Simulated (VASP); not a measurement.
# CdS: phonon-limited transport, 4 variants

CdS, F-43m (no. 216), 2 atoms in the cell. PBE, Boltzmann transport, phonon-limited lifetimes; PAW potentials Cd, S (PBE set).

| Variation | Electron mobility at 300 K (cm^2/(V s)) | Hole mobility at 300 K (cm^2/(V s)) | Electrons less holes for that mobility (10^18 cm^-3) | Holes less electrons for that mobility (10^18 cm^-3) | Seebeck coefficient under electron doping at 300 K (uV/K) | Time (s) |
|---|---|---|---|---|---|---|
| six relaxation-time approximations in one run (SERTA shown) | 817 | 15 | 0.10 | 0.10 | -398 | 3966 |
| pseudo matrix elements (VDQ) | 817 | 15 | 0.10 | 0.10 | -398 | 3970 |
| tetrahedra beside two broadenings (tetrahedra shown) | 817 | 15 | 0.10 | 0.10 | -398 | 5740 |
| range of doping | 861 | 15 | 1.00 | 1.00 | -212 | 5291 |

Limits: The supercell of the potential isn't shown to be converged; runs without spin-orbit coupling miss its shifts and splittings of the bands, which are large with heavy elements; convergence in the dense mesh isn't shown: a finer one can change the values by tens of percent, and electrons in a sharp valley severalfold; scattering by impurities isn't included.

## Input of the first row

INCAR.step1:
```
  PREC = Accurate
  ENCUT = 360
  EDIFF = 1E-8
  LREAL = False
  LASPH = True
  LWAVE = False
  LCHARG = False
  ALGO = Normal
  NELM = 100
  ISMEAR = 0
  SIGMA = 0.01
  EFERMI = MIDGAP
  GGA = PE
  IBRION = 2
  ISIF = 3
  NSW = 60
  EDIFFG = -0.001
```

INCAR.step2, as INCAR.step1 but for:
```
- IBRION = 2
- ISIF = 3
- NSW = 60
- EDIFFG = -0.001
+ LEPSILON = True
```

INCAR.step3:
```
  PREC = Accurate
  ENCUT = 360
  EDIFF = 1E-7
  LREAL = False
  LASPH = True
  LWAVE = False
  LCHARG = False
  ALGO = Normal
  NELM = 100
  ISMEAR = 0
  SIGMA = 0.01
  EFERMI = MIDGAP
  GGA = PE
  IBRION = 6
  NFREE = 2
  POTIM = 0.015
  NSW = 1
  ELPH_POT_GENERATE = True
  ELPH_POT_LATTICE = 0.0000000000 2.9619330988 2.9619330988 2.9619330988 0.0000000000 2.9619330988 2.9619330988 2.9619330988 0.0000000000
  PHON_DIELECTRIC = 6.40996 0.00000 0.00000 0.00000 6.40996 0.00000 0.00000 0.00000 6.40996
  PHON_BORN_CHARGES = 2.24862 0.00000 0.00000 0.00000 2.24862 0.00000 0.00000 0.00000 2.24862 -2.24862 0.00000 0.00000 0.00000 -2.24862 0.00000 0.00000 0.00000 -2.24862
  KPAR = 2
```

INCAR.step4:
```
  PREC = Accurate
  ENCUT = 360
  EDIFF = 1E-8
  LREAL = False
  LASPH = True
  LWAVE = False
  LCHARG = False
  ALGO = Normal
  NELM = 100
  ISMEAR = 0
  SIGMA = 0.01
  EFERMI = MIDGAP
  GGA = PE
  ELPH_MODE = TRANSPORT
  ELPH_SCATTERING_APPROX = SERTA MRTA_LAMBDA MRTA_TAU ERTA_LAMBDA ERTA_TAU CRTA
  ELPH_ISMEAR = -24
  KPAR = 8
  ELPH_SELFEN_CARRIER_DEN = -1e17 1e17
  ELPH_SELFEN_TEMPS = 200 300 400
  TRANSPORT_NEDOS = 501
  ELPH_FERMI_NEDOS = 2001
```

KPOINTS.step1:
```
k-points
0
Gamma
  9 9 9
```

KPOINTS.step2:
```
k-points
0
Gamma
  10 10 10
```

KPOINTS.step3:
```
Automatic mesh
0
Gamma
  2 2 2
  0 0 0
```

KPOINTS.step4:
```
k-points
0
Gamma
  6 6 6
```

KPOINTS_ELPH:
```
Automatic mesh
0
Gamma
  29 29 29
  0 0 0
```

POSCAR.step1:
```
CdS
1.0
    0.0000000000      2.9165000000      2.9165000000
    2.9165000000      0.0000000000      2.9165000000
    2.9165000000      2.9165000000      0.0000000000
Cd S
1 1
Direct
    0.0000000000      0.0000000000      0.0000000000
    0.7500000000      0.7500000000      0.7500000000
```

POSCAR.step2:
```
Cd S
 1.0000000000000000
     0.0000000000000000    2.9619330987899808    2.9619330987899808
     2.9619330987899808   -0.0000000000000000    2.9619330987899808
     2.9619330987899808    2.9619330987899808    0.0000000000000000
 Cd  S
   1   1
Direct
  0.0000000000000000  0.0000000000000000 -0.0000000000000000
  0.7500000000000000  0.7500000000000000  0.7500000000000000
```

POSCAR.step3:
```
Cd S
 1.0000000000000000
     0.0000000000000000    8.8857992963699424    8.8857992963699424
     8.8857992963699424    0.0000000000000000    8.8857992963699424
     8.8857992963699424    8.8857992963699424    0.0000000000000000
 Cd  S
  27  27
Direct
  0.0000000000000000  0.0000000000000000 -0.0000000000000000
 -0.0000000000000001 -0.0000000000000001  0.3333333333333334
 -0.0000000000000002 -0.0000000000000002  0.6666666666666669
  0.0000000000000000  0.3333333333333334 -0.0000000000000000
 -0.0000000000000000  0.3333333333333333  0.3333333333333334
 -0.0000000000000002  0.3333333333333331  0.6666666666666669
  0.0000000000000000  0.6666666666666669 -0.0000000000000000
 -0.0000000000000001  0.6666666666666669  0.3333333333333334
 -0.0000000000000001  0.6666666666666666  0.6666666666666667
  0.3333333333333334  0.0000000000000000 -0.0000000000000000
  0.3333333333333333 -0.0000000000000000  0.3333333333333334
  0.3333333333333331 -0.0000000000000002  0.6666666666666669
  0.3333333333333334  0.3333333333333334 -0.0000000000000000
  0.3333333333333333  0.3333333333333333  0.3333333333333334
  0.3333333333333333  0.3333333333333333  0.6666666666666667
  0.3333333333333334  0.6666666666666669 -0.0000000000000000
  0.3333333333333333  0.6666666666666669  0.3333333333333334
  0.3333333333333333  0.6666666666666666  0.6666666666666667
  0.6666666666666669  0.0000000000000000 -0.0000000000000000
  0.6666666666666669 -0.0000000000000001  0.3333333333333334
  0.6666666666666666 -0.0000000000000001  0.6666666666666667
  0.6666666666666669  0.3333333333333334 -0.0000000000000000
  0.6666666666666669  0.3333333333333333  0.3333333333333334
  0.6666666666666666  0.3333333333333333  0.6666666666666667
  0.6666666666666669  0.6666666666666669 -0.0000000000000000
  0.6666666666666669  0.6666666666666669  0.3333333333333334
  0.6666666666666666  0.6666666666666666  0.6666666666666667
  0.2500000000000000  0.2500000000000000  0.2500000000000000
  0.2500000000000000  0.2500000000000000  0.5833333333333334
  0.2500000000000001  0.2500000000000001  0.9166666666666666
  0.2500000000000000  0.5833333333333334  0.2500000000000000
  0.2500000000000000  0.5833333333333334  0.5833333333333334
  0.2500000000000001  0.5833333333333335  0.9166666666666666
  0.2500000000000001  0.9166666666666666  0.2499999999999999
  0.2500000000000000  0.9166666666666666  0.5833333333333334
  0.2500000000000001  0.9166666666666666  0.9166666666666666
  0.5833333333333334  0.2500000000000000  0.2500000000000000
  0.5833333333333334  0.2500000000000000  0.5833333333333334
  0.5833333333333335  0.2500000000000001  0.9166666666666666
  0.5833333333333334  0.5833333333333334  0.2500000000000000
  0.5833333333333334  0.5833333333333334  0.5833333333333334
  0.5833333333333335  0.5833333333333335  0.9166666666666666
  0.5833333333333334  0.9166666666666666  0.2500000000000000
  0.5833333333333334  0.9166666666666666  0.5833333333333334
  0.5833333333333335  0.9166666666666666  0.9166666666666666
  0.9166666666666666  0.2500000000000000  0.2500000000000000
  0.9166666666666666  0.2499999999999999  0.5833333333333335
  0.9166666666666666  0.2500000000000001  0.9166666666666666
  0.9166666666666666  0.5833333333333334  0.2500000000000000
  0.9166666666666666  0.5833333333333334  0.5833333333333334
  0.9166666666666666  0.5833333333333335  0.9166666666666666
  0.9166666666666666  0.9166666666666666  0.2500000000000001
  0.9166666666666666  0.9166666666666666  0.5833333333333335
  0.9166666666666666  0.9166666666666666  0.9166666666666666
```

Commands (each step's output is kept before the next begins):
```
cat potpaw_PBE.64/Cd/POTCAR potpaw_PBE.64/S/POTCAR > POTCAR
cp INCAR.step1 INCAR
cp KPOINTS.step1 KPOINTS
cp POSCAR.step1 POSCAR
mpirun -np 8 vasp_std > vasp.out
cp CONTCAR POSCAR
cp INCAR.step2 INCAR
cp KPOINTS.step2 KPOINTS
cp POSCAR.step2 POSCAR
mpirun -np 8 vasp_std > vasp.out
cp INCAR.step3 INCAR
cp KPOINTS.step3 KPOINTS
cp POSCAR.step3 POSCAR
mpirun -np 8 vasp_std > vasp.out
cp CONTCAR_ELPH POSCAR
cp INCAR.step4 INCAR
cp KPOINTS.step4 KPOINTS
mpirun -np 8 vasp_std > vasp.out
```

Changes of the last row against the first:
```
(step 4)
- ELPH_SCATTERING_APPROX = SERTA MRTA_LAMBDA MRTA_TAU ERTA_LAMBDA ERTA_TAU CRTA
- ELPH_SELFEN_CARRIER_DEN = -1e17 1e17
- ELPH_SELFEN_TEMPS = 200 300 400
+ ELPH_SCATTERING_APPROX = SERTA
+ ELPH_SELFEN_CARRIER_DEN = -1e20 -1e19 -1e18 -1e16 1e16 1e18 1e19 1e20
+ ELPH_SELFEN_TEMPS = 300 500
```

VASP 6.6.1 took 3966 s on 8 cores (Intel Xeon 6975P-C (Granite Rapids)), a shared host.
